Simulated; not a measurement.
# CdO: relaxing cell and atoms

Computed with an electronic-structure code (DFT LDA, scalar-relativistic, plane waves, PAW, unless a step's input says otherwise).

## (1) The starting structure

The structure is cubic, space group Fm-3m (No. 225). The conventional cell has a = 4.699 Å, b = 4.699 Å, c = 4.699 Å, α = 90.00°, β = 90.00°, γ = 90.00°. Around Cd (site symmetry m-3m) lie 6 O at 2.35 Å. O (site symmetry m-3m) has 6 Cd at 2.35 Å as nearest neighbours.

Coordinates:

```cif
data_structure
_symmetry_space_group_name_H-M 'P 1'
_symmetry_Int_Tables_number 1
_cell_length_a 3.3227
_cell_length_b 3.3227
_cell_length_c 3.3227
_cell_angle_alpha 60.000
_cell_angle_beta 60.000
_cell_angle_gamma 60.000
_cell_volume 25.94
loop_
_atom_site_label
_atom_site_type_symbol
_atom_site_fract_x
_atom_site_fract_y
_atom_site_fract_z
_atom_site_occupancy
Cd1 Cd 0.00000 0.00000 0.00000 1
O1 O 0.50000 0.50000 0.50000 1
```

The structure comes from the Crystallography Open Database.

## (2) Relaxing cell and atoms: CdO, no spin

Contents of input.yaml:

```yaml
crystal:
  lattice:
    - [0.0, 2.3495, 2.3495]
    - [2.3495, 0.0, 2.3495]
    - [2.3495, 2.3495, 0.0]
  atoms:
    - { symbol: Cd, position: [0.0, 0.0, 0.0] }
    - { symbol: O, position: [0.5, 0.5, 0.5] }
scf:
  occupations: { method: gaussian, width: 0.02 }
output:
  forces: true
  stress: true
  eigenvalues: true
  write_density: true
  write_potential: true
  elf: true
  volumetric_format: npy
kpoints:
  mp_grid: { grid: [14, 14, 14] }
hamiltonian:
  xc: lda
relax:
  f_tol: 0.01
  adjacent_minimum: "off"
  cell: { stress_tol: 0.05 }
```

Launch:

```bash
> dft run input.yaml --threads 1 --pin off --max-ram 3072MiB --backend cpu --events-out ev --progress --plain --runs-dir out
```

**Question.** How long does this run take on 1 thread of Arm Neoverse V1, shared host, and how much memory does it need?

About 19 s, with a peak of 0.32 GiB.
